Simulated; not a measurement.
**A decomposition energy, worked out: TbO**

These are results of DFT PBE, scalar-relativistic, plane waves, PAW, and for the lanthanide a 4f-in-core norm-conserving potential, in the program, not measurements. All cells share a 690 eV cutoff and Γ-centred k meshes spaced at most about 0.3 Å⁻¹ (about 0.25 or finer for metals, 2π included). No spin polarisation.

The zero of energy is the elements' standard structures at the same level (O₂ as a molecule); no fitted shifts are applied.

All energies are static (0 K, no zero-point motion). In TbO Fm-3m an odd number of valence electrons (the lanthanide is held trivalent, its 4f shell in the core) allows no gap without spin; another valence of the lanthanide, a larger cell or a magnetic state could open one.

A trial structure of TbO (reached from: MgSe type (Fm-3m); relaxed: space group Fm-3m (No. 225), a = 4.844 Å) has a formation energy of -2.763 eV/atom. At its composition the lowest mixture among the elements and 3 reference phases computed alike (others may be missing) consists of these:

| phase | source | ΔE_f (eV/atom) |
| --- | --- | --- |
| Tb (solid) | element | 0.000 |
| Tb2O3 (Ia-3) | COD | -3.543 |

Question: Write the balanced decomposition and find its energy per atom, per formula unit and per mole of formula units.

Answer: Balancing Tb and O gives 3 TbO → Tb + Tb2O3. The left side holds 6 atoms, and the products take 1/6 (Tb) and 5/6 (Tb2O3) of them. The mixture therefore lies at 1/6 × (0.000) + 5/6 × (-3.543) = -2.953 eV/atom. The reaction energy is -2.953 − (-2.763) = -0.190 eV/atom. Times 2 atoms that is -0.380 eV per TbO, and times 96.485 it is -37 kJ per mole of TbO. Decomposition is downhill, so the trial structure is unstable against this mixture.

The lanthanide is trivalent by construction, without f bands, f moments or other valences. The reference runs of the other elements, and any phases without the lanthanide, used 420 eV, which shifts energies against them by under 10 meV/atom. The lanthanide's reference is the lowest of its hcp, dhcp and fcc cells.
